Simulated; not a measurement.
GdZn in the CsCl-type structure

Computed with an electronic-structure code (plane waves, PAW, 500 eV cutoff): r²SCAN, scalar-relativistic, collinear spin, Γ-centred 10×10×10 mesh, 0.05 eV Gaussian smearing; PAW files: the program's generated set soft_2.

```
Gd Zn
1.0
     3.58367    0.00000    0.00000
     0.00000    3.58367    0.00000
     0.00000    0.00000    3.58367
Gd Zn
1 1
Direct
  0.00000 0.00000 0.00000
  0.50000 0.50000 0.50000
```

The start was a prototype's sites filled with these elements; the Crystallography Open Database holds the compound in this structure.

Magnetic state: ferromagnetic, site spin moments Gd 7.30 μB.

Cell and atoms are those of this level's equilibrium.

The cell has space group Pm-3m (read at 0.01 Å). In it the stress is 0.00, 0.00, 0.00, 0.00, 0.00, 0.00 GPa and the largest force component 0.000 eV/Å. Each change below starts from this cell, without further relaxation. Stress is in GPa, positive in compression, in the order xx, yy, zz, yz, xz, xy; energies are counted from the cell above and are free energies with the smearing's entropy, which match forces and stress in a metal.

Task: What happens when atom 2 (Zn) is moved by 0.20 Å along z?

Result: The energy changes by 59.4 meV per cell, and the force on it along the shift is -0.600 eV/Å (−F/u = 3.00 eV/Å²). Stress: 0.79, 0.79, 0.33, 0.00, 0.00, 0.00. Spin moments: Gd 7.27 μB.
```tsv
atom	Fx (eV/Å)	Fy	Fz
Gd1	0.000	0.000	0.600
Zn2	0.000	0.000	-0.600
```
In a harmonic crystal the energy would rise by −½F·u = ½ × 3.00 × 0.20² eV = 60.0 meV, which matches.

Task: What stress follows from an engineering strain of 2 % in yy, atoms carried along?

Result: -0.88, -1.80, -0.88, 0.00, 0.00, 0.00 GPa; the energy changes by 5.3 meV per cell.
The change of the stress over the strain gives a clamped-atom stiffness of about 90 GPa for this component, a secant value that lies under the elastic constant in tension and over it in compression, by several per cent for each per cent of strain.
In a harmonic crystal the energy would rise by V(½Cε² − σ₀ε), with σ₀ the stress of the unstrained cell, = 5.2 meV, which matches.

Without a U the 4f levels of Gd lie too near the Fermi level, so their share of the states there, and what hangs on it, is overstated. Scalar-relativistic only: spin–orbit splittings of the heavy atoms' levels are missing. The run wasn't fully tested for a lower electronic state. Site moments are of spin, integrated over atomic spheres.

Time and hardware: 3 timed runs behind this (inputs of 2 atoms) took 34 to 62 s of wall time each, on 2 threads of Arm Neoverse V2. Launch command: `dft run input.yaml --threads 2 --pin off --max-ram 2662MiB --backend cpu --events-out ev --progress --plain --runs-dir out`. The hosts were shared, and the program was a development build.
